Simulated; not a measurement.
Energy ranking of Ti2TeAs2 structures

All numbers below come from DFT PBE, scalar-relativistic, plane waves, PAW. All cells share a 420 eV cutoff and Γ-centred k meshes spaced at most about 0.3 Å⁻¹ (about 0.25 or finer for metals, 2π included). No spin polarisation.

The zero of energy is the elements' standard structures at the same level; no fitted shifts are applied.

All energies are static (0 K, no zero-point motion). The comparison covers the computed candidates alone. Weakly bound directions are ill-defined at this level, which has no dispersion term (P3m1 at 21.7 Å³/atom), and this can change margins and order among such cells. These runs have no spin–orbit coupling, which can matter for Te. The reference forms of As and Te are held partly by dispersion forces, which this level lacks.

Invented guesses were relaxed alike, and ends that match in structure were merged. ΔE counts from the first row. Coordination counts As or Te atoms around Ti (for each partner element, those within 1.25 times its shortest distance or 1.15 times the sum of covalent radii, where it is the nearest in units of that sum or under 1.3; a plus sign parts groups by distance over the sum of covalent radii). The ends were matched against large subsets of the Crystallography Open Database and the Materials Project, so a missing match doesn't prove that a structure is unreported.

```json
{"#": "1", "reached from": "a cell proposed by chemical analogy", "type and space group": "R3m (No. 160)", "atoms": "5", "Å³/atom": "21.0", "coordination": "Ti 6", "ΔE (meV/atom)": "0", "gap on mesh (eV)": "0.00", "in databases": "no match"}
{"#": "2", "reached from": "random cell", "type and space group": "P3m1 (No. 156)", "atoms": "5", "Å³/atom": "21.8", "coordination": "Ti 6", "ΔE (meV/atom)": "59", "gap on mesh (eV)": "0.00", "in databases": "no match"}
{"#": "3", "reached from": "Mg2ZnP2 type (P3m1)", "type and space group": "P3m1 (No. 156)", "atoms": "5", "Å³/atom": "21.7", "coordination": "Ti 6", "ΔE (meV/atom)": "83", "gap on mesh (eV)": "0.00", "in databases": "no match"}
{"#": "4", "reached from": "TbCu2Si2 type (I4/mmm)", "type and space group": "I4/mmm (No. 139)", "atoms": "5", "Å³/atom": "20.2", "coordination": "Ti 4+4", "ΔE (meV/atom)": "135", "gap on mesh (eV)": "0.00", "in databases": "no match"}
```

The lowest: Space group R3m (No. 160), trigonal, a = 3.670 Å, c = 26.981 Å. Ti on its first site has 6 As at 2.56–2.61 Å; Ti on its second site has 3 As at 2.57 Å and 3 Te at 2.78 Å; around Te lie 3 Ti at 2.78 Å; around As on its first site lie 3 Ti at 2.56 Å; As on its second site has 6 Ti at 2.57–2.61 Å. Its energy over the elements is −0.66 eV/atom. Whether it is stable depends on the other phases of the system, which aren't compared here. An observed structure of this formula, if there is one, may be missing.

```
Ti Te As
1.0
     1.83505    1.05947    8.99352
    -1.83505    1.05947    8.99352
     0.00000   -2.11894    8.99352
Ti Te As
2 1 2
Direct
  0.39023 0.39023 0.39023
  0.61297 0.61297 0.61297
  0.21276 0.21276 0.21276
  0.77683 0.77683 0.77683
  0.00020 0.00020 0.00020
```

The second: Space group P3m1 (No. 156), trigonal, a = 3.788 Å, c = 8.787 Å. Ti on its first site has 6 As at 2.59–2.60 Å; Ti on its second site has 3 As at 2.59 Å and 3 Te at 2.80 Å; around Te lie 3 Ti at 2.80 Å, 1 As at 2.85 Å and 1 As at 3.14 Å; As on its first site has 6 Ti at 2.59–2.60 Å, 1 As at 2.80 Å and 1 Te at 3.14 Å; 1 more site not described. Counting As or Te atoms around Ti, the first and the second both have Ti 6. Cells relaxed within their symmetry can be saddle points. Some candidate types were left out of the draw beforehand, so a known form may be missing.
